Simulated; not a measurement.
# Ta2Rh (P1): convergence with wavefunction cutoff

Aim: find how far wavefunction cutoff must go before the results for Ta2Rh settle, at LDA. This setting moves, with any that are tied to it; all else stays.

All numbers are computed with an electronic-structure code; they aren't measurements. Logs are shortened: lines on timing, memory, paths and dates and some standing lists are left out, and cuts for length are marked.

## 1. The cell of the first run

The typed cell holds 3 atoms: a = 4.033 Å, b = 4.033 Å, c = 2.657 Å, α = 90.00°, β = 90.00°, γ = 90.00°.

The cell was built by a generator and needn't be a form met in nature.

The cell isn't the ideal one: atoms moved at random, drawn with an rms of 0.05 Å.

## 2. With wavefunction cutoff 200 eV

input.yaml

```yaml
crystal:
  lattice:
    - [4.03332883, 0.0, 0.0]
    - [0.0, 4.03332883, 0.0]
    - [0.0, 0.0, 2.65698069]
  atoms:
    - { symbol: Ta, position: [-0.001902, 0.503279, 0.504479] }
    - { symbol: Ta, position: [0.504663, -0.014448, 0.509392] }
    - { symbol: Rh, position: [-0.005881, 0.00049, 0.000939] }
hamiltonian:
  xc: lda
  pseudopotentials: { kind: paw }
kpoints:
  mp_grid: { grid: [5, 5, 7] }
scf:
  occupations: { method: fermi_dirac, width: 0.05 }
output:
  forces: true
  stress: true
  eigenvalues: true
basis:
  ecutwfc: "200 eV"
```

Potentials or basis: built-in PAW.

Started as:

```
$ dft run input.yaml --threads 2 --pin off --max-ram 5632MiB --backend cpu --events-out ev --progress --plain --runs-dir out
```

The log of the run:

```text
Warning: basis.ecutwfc = 200 eV is below the records' recommended 420 eV, and the density's cutoff is lower with it unless basis.ecutrho_ratio is high enough to keep the records' density cutoff: compare with a run at a higher cutoff
Warning: RAYON_NUM_THREADS=2 ignored (pool sized by the plan → 2); use --threads N
Engine: dft, aarch64-unknown-linux-gnu
Pseudopotentials: kind: paw
Pseudopotential: Ta, paw, valence charge 13, recommended cutoff 420 eV (normal), Ta.paw
Pseudopotential: Rh, paw, valence charge 17, recommended cutoff 420 eV (normal), Rh.paw
Functional definition: SPW92
  exchange = slater_x
  correlation = pw_c
Crystal: 3 atoms, lattice volume = 43.223 Å³
Basis set: ecut = 200 eV, 267 PW (Γ)
Bands: 26, of which v1, the nominal top of the filled ones, is band 22 counted from 1 (21 counted from 0)
Symmetry: 1 space group operations
Space group: P1 (ITA 1), of the structure as read, at distance tolerance 3.5e-5 Å
k-points: 88 of 175 (time reversal used)
Non-local potential: Ta, projectors of the file, l = 0: 3, l = 1: 2, l = 2: 2, l = 3: 1
Non-local potential: Rh, projectors of the file, l = 0: 3, l = 1: 2, l = 2: 2, l = 3: 1
PAW form: soft (Blöchl's): semilocal exchange-correlation on the pseudo side does not see the compensation charge
PAW frozen core: Ta, regenerated for the run's functional, and the local potential with it (the file was generated under x = pbe(κ = 0.804, μ = 0.2195149727645171), c = pbe(β = 0.06672455060314922))
PAW frozen core: Rh, regenerated for the run's functional, and the local potential with it (the file was generated under x = pbe(κ = 0.804, μ = 0.2195149727645171), c = pbe(β = 0.06672455060314922))
PAW one-centre angular grid: Ta, 590 points (default); XC on 64 Gauss nodes
PAW one-centre angular grid: Rh, 590 points (default); XC on 64 Gauss nodes
Initial density: superposition of atomic densities (neutral atoms: chi_scale 0, normalization atom), corrected by the library's trained network
Initial wavefunctions: pseudopotential atomic-orbital guess
Functional: x = slater, c = lda
SCF iter   1: F=—  HF=-25628.662797 eV  |F-HF|=—  |Δ(HF+E_count)|=         —  Δρ=1.19e-1  dr2=3.98e0  ethr=1.77e-3  ⟨swp⟩=5.4  Hψ=8733  notcnv=0
preconditioner: auto → Kerker (q_TF=auto, 2.726 Å⁻¹)  [metal: Δε(μ)=0.031 eV  Ē_g=6.111 eV  σ=0.050 eV  W_gap=0.15  n_scr=10 (ndim 8)  ℏωp=24.6 eV  f_vac=0.000  D(μ)=2.56/eV (n_scr^D=30)]
[... 13 lines left out ...]
E sigma→0 (E₀):  -25627.344997 eV
Entropy (-TS):   -0.022579 eV (-7.526 meV/atom)
Fermi energy:    23.668251 eV
--- Per-component energies (eV) ---
  E_band       = -215.112433
  E_kinetic    = 1359.940572
  E_local      = -3189.539078  (includes V_loc(G=0)·N_el)
  E_nonlocal   = 373.706269
  E_hartree    = 1222.941834
  E_xc         = -668.484831
  E_vxc        = -705.329839  (∫ρ·V_xc dr)
  E_paw        = -19752.517497  (= ΣΔE_a)
  E_vpaw       = -499.788117  (= ΣTr[D̂ρ^β])
  E_aug_tail   = 0.010628  (compensation charges beyond the density's cutoff)
  E_ewald      = -4974.531893
  E_core_change = 1.140288  (= ΣΔE_core)
  E_smearing   = -0.022579  (= −TS)
  E_closure    = 0.000000  (closes the sum)
  Σ components = -25627.356287   (vs F -25627.356287, Δ=0.00e0)
--- Forces (eV/Å), atoms counted from 1 ---
  atom   1  Ta     0.31171938    -1.00947662    -0.12542923
  atom   2  Ta    -1.76059522     0.27164405    -0.27157446
  atom   3  Rh     1.44881975     0.73785673     0.39701374
  max |Σ_I F_I| component: 5.61e-5 eV/Å
--- Stress (GPa, compression-positive) ---
       75.089621       0.144424       0.267941
        0.144424      74.666006       0.162700
        0.267941       0.162700      86.941258
  P = ⅓ Tr σ = 78.8990 GPa (788.990 kbar)
--- Band table (eV; the first three rows and the last of 88) ---
  k-point 0: bands = ["-58.6136", "-44.6161", "-44.5123", "-26.0204", "-26.0139", "-25.4283", "-11.3184", "-11.3073", "-10.5537", "-10.5394", "-10.2141", "-9.9873", "14.0605", "15.2387", "16.2188", "16.4474", "18.6141", "18.6293", "19.5207", "23.0326", "23.9542", "24.6001", "26.8669", "26.9194", "28.0354", "28.0679"]
  k-point 1: bands = ["-58.6664", "-44.5950", "-44.4893", "-26.0681", "-26.0616", "-25.7917", "-11.3523", "-11.3420", "-10.6102", "-10.5293", "-10.5160", "-10.4620", "14.7498", "15.9382", "16.7082", "16.8776", "18.2843", "18.3029", "19.9129", "23.8525", "23.9883", "24.0332", "24.4200", "24.4496", "27.8678", "27.8770"]
  k-point 2: bands = ["-58.6367", "-44.5472", "-44.4358", "-26.0382", "-26.0315", "-25.9268", "-11.3368", "-11.3269", "-11.3044", "-11.1115", "-10.4701", "-10.4575", "16.5533", "17.4772", "17.7848", "18.1667", "18.2959", "18.3311", "20.7424", "21.9050", "21.9334", "22.9437", "25.1890", "25.4677", "25.4921", "26.5023"]
  k-point 87: bands = ["-58.6345", "-44.5615", "-44.5323", "-26.0120", "-25.9084", "-25.7302", "-11.4238", "-11.0775", "-10.8570", "-10.5387", "-10.5083", "-10.4739", "16.4031", "17.0101", "17.5164", "17.9435", "18.9184", "19.4095", "20.1963", "21.4352", "22.2765", "23.3567", "23.9172", "25.3846", "25.6193", "25.9556"]
```

It took 2.4 s on 2 threads of Arm Neoverse V1, shared host; peak memory 0.31 GiB.

What came out:

| Item | Value |
| --- | --- |
| Free energy | -25627.3563 eV |
| Pressure | 78.9 GPa |
| Largest force | 1.802 eV/Å |
| Band gap on the k mesh | none (metal or under the smearing width) |

## 3. With wavefunction cutoff 250 eV

Changes to input.yaml since step 2:

```diff
@@ -21,2 +21,2 @@
 basis:
-  ecutwfc: "200 eV"
+  ecutwfc: "250 eV"
```

Potentials or basis: built-in PAW.

Started as:

```
$ dft run input.yaml --threads 2 --pin off --max-ram 5632MiB --backend cpu --events-out ev --progress --plain --runs-dir out
```

Run time: 3 s. Hardware: 2 threads of Arm Neoverse V1, shared host; peak memory 0.33 GiB.

What came out:

```yaml
Free_energy: -25637.9088 eV
Pressure: 86.8 GPa
Largest_force: 1.669 eV/Å
Band_gap_on_the_k_mesh: none (metal or under the smearing width)
```

## 4. With wavefunction cutoff 300 eV

Changes to input.yaml since step 3:

```diff
@@ -21,2 +21,2 @@
 basis:
-  ecutwfc: "250 eV"
+  ecutwfc: "300 eV"
```

Started as:

```
$ dft run input.yaml --threads 2 --pin off --max-ram 5632MiB --backend cpu --events-out ev --progress --plain --runs-dir out
```

Wall time 3.3 s (2 threads of Arm Neoverse V1, shared host); peak memory 0.34 GiB.

What came out:

| Property | Result |
| --- | --- |
| Free energy | -25639.6075 eV |
| Pressure | 88.7 GPa |
| Largest force | 1.691 eV/Å |
| Band gap on the k mesh | none (metal or under the smearing width) |

## 5. With wavefunction cutoff 350 eV

Changes to input.yaml since step 4:

```diff
@@ -21,2 +21,2 @@
 basis:
-  ecutwfc: "300 eV"
+  ecutwfc: "350 eV"
```

Started as:

```
$ dft run input.yaml --threads 2 --pin off --max-ram 5632MiB --backend cpu --events-out ev --progress --plain --runs-dir out
```

Run time: 4.7 s. Hardware: 2 threads of Arm Neoverse V1, shared host; peak memory 0.36 GiB.

Results:

- Free energy: -25639.8253 eV
- Pressure: 88.7 GPa
- Largest force: 1.701 eV/Å
- Band gap on the k mesh: none (metal or under the smearing width)

## 6. With wavefunction cutoff 400 eV

Changes to input.yaml since step 5:

```diff
@@ -21,2 +21,2 @@
 basis:
-  ecutwfc: "350 eV"
+  ecutwfc: "400 eV"
```

Potentials or basis: built-in PAW.

Started as:

```
$ dft run input.yaml --threads 2 --pin off --max-ram 5632MiB --backend cpu --events-out ev --progress --plain --runs-dir out
```

Run time: 5.2 s. Hardware: 2 threads of Arm Neoverse V1, shared host; peak memory 0.37 GiB.

It converged, with:

```yaml
Free_energy: -25639.8524 eV
Pressure: 88.6 GPa
Largest_force: 1.703 eV/Å
Band_gap_on_the_k_mesh: none (metal or under the smearing width)
```

## 7. With wavefunction cutoff 450 eV

Changes to input.yaml since step 6:

```diff
@@ -21,2 +21,2 @@
 basis:
-  ecutwfc: "400 eV"
+  ecutwfc: "450 eV"
```

Started as:

```
$ dft run input.yaml --threads 2 --pin off --max-ram 5632MiB --backend cpu --events-out ev --progress --plain --runs-dir out
```

Run time: 6.2 s. Hardware: 2 threads of Arm Neoverse V1, shared host; peak memory 0.39 GiB.

Results (log left out):

```yaml
Free_energy: -25639.8569 eV
Pressure: 88.6 GPa
Largest_force: 1.703 eV/Å
Band_gap_on_the_k_mesh: none (metal or under the smearing width)
```

## 8. With wavefunction cutoff 500 eV

Changes to input.yaml since step 7:

```diff
@@ -21,2 +21,2 @@
 basis:
-  ecutwfc: "450 eV"
+  ecutwfc: "500 eV"
```

Started as:

```
$ dft run input.yaml --threads 2 --pin off --max-ram 5632MiB --backend cpu --events-out ev --progress --plain --runs-dir out
```

It took 6.5 s on 2 threads of Arm Neoverse V1, shared host; peak memory 0.4 GiB.

Results (log left out):

```
Free energy            : -25639.8581 eV
Pressure               : 88.6 GPa
Largest force          : 1.703 eV/Å
Band gap on the k mesh : none (metal or under the smearing width)
```

## 9. With wavefunction cutoff 600 eV

Changes to input.yaml since step 8:

```diff
@@ -21,2 +21,2 @@
 basis:
-  ecutwfc: "500 eV"
+  ecutwfc: "600 eV"
```

Potentials or basis: built-in PAW.

Started as:

```
$ dft run input.yaml --threads 2 --pin off --max-ram 5632MiB --backend cpu --events-out ev --progress --plain --runs-dir out
```

Wall time 9.5 s (2 threads of Arm Neoverse V1, shared host); peak memory 0.44 GiB.

It converged, with:

| Item | Value |
| --- | --- |
| Free energy | -25639.8591 eV |
| Pressure | 88.6 GPa |
| Largest force | 1.702 eV/Å |
| Band gap on the k mesh | none (metal or under the smearing width) |

## 10. With wavefunction cutoff 800 eV

Changes to input.yaml since step 9:

```diff
@@ -21,2 +21,2 @@
 basis:
-  ecutwfc: "600 eV"
+  ecutwfc: "800 eV"
```

Started as:

```
$ dft run input.yaml --threads 2 --pin off --max-ram 5632MiB --backend cpu --events-out ev --progress --plain --runs-dir out
```

Run time: 13 s. Hardware: 2 threads of Arm Neoverse V1, shared host; peak memory 0.45 GiB.

The run converged. Its results:

```
Free energy            : -25639.8598 eV
Pressure               : 88.6 GPa
Largest force          : 1.702 eV/Å
Band gap on the k mesh : none (metal or under the smearing width)
```

## 11. Result

```csv
wavefunction cutoff,"energy less the tightest run, at zero smearing (meV/atom)",pressure (GPa),largest force (eV/Å),SCF cycles,CPU time (s),peak memory (GiB)
200 eV,4168.82,78.90,1.802,8,4.6,0.31
250 eV,650.34,86.78,1.669,8,5.9,0.33
300 eV,84.08,88.70,1.691,8,6.5,0.34
350 eV,11.52,88.71,1.701,8,9.2,0.36
400 eV,2.46,88.62,1.703,8,10,0.37
450 eV,0.97,88.60,1.703,8,12,0.39
500 eV,0.57,88.59,1.703,8,13,0.4
600 eV,0.25,88.59,1.702,8,19,0.44
800 eV,0.00,88.59,1.702,8,25,0.45
```

Against the tightest run, the energy stays within 1 meV/atom from 450 eV on; the pressure stays within 0.1 GPa from 400 eV on; the largest force stays within 0.005 eV/Å from 350 eV on. The tightest run that finished is the yardstick and may itself not be fully converged.

Caveats: the PAW data sets come from PBE, with cores solved anew for the run's functional, which leaves a small shift of forces and pressure.
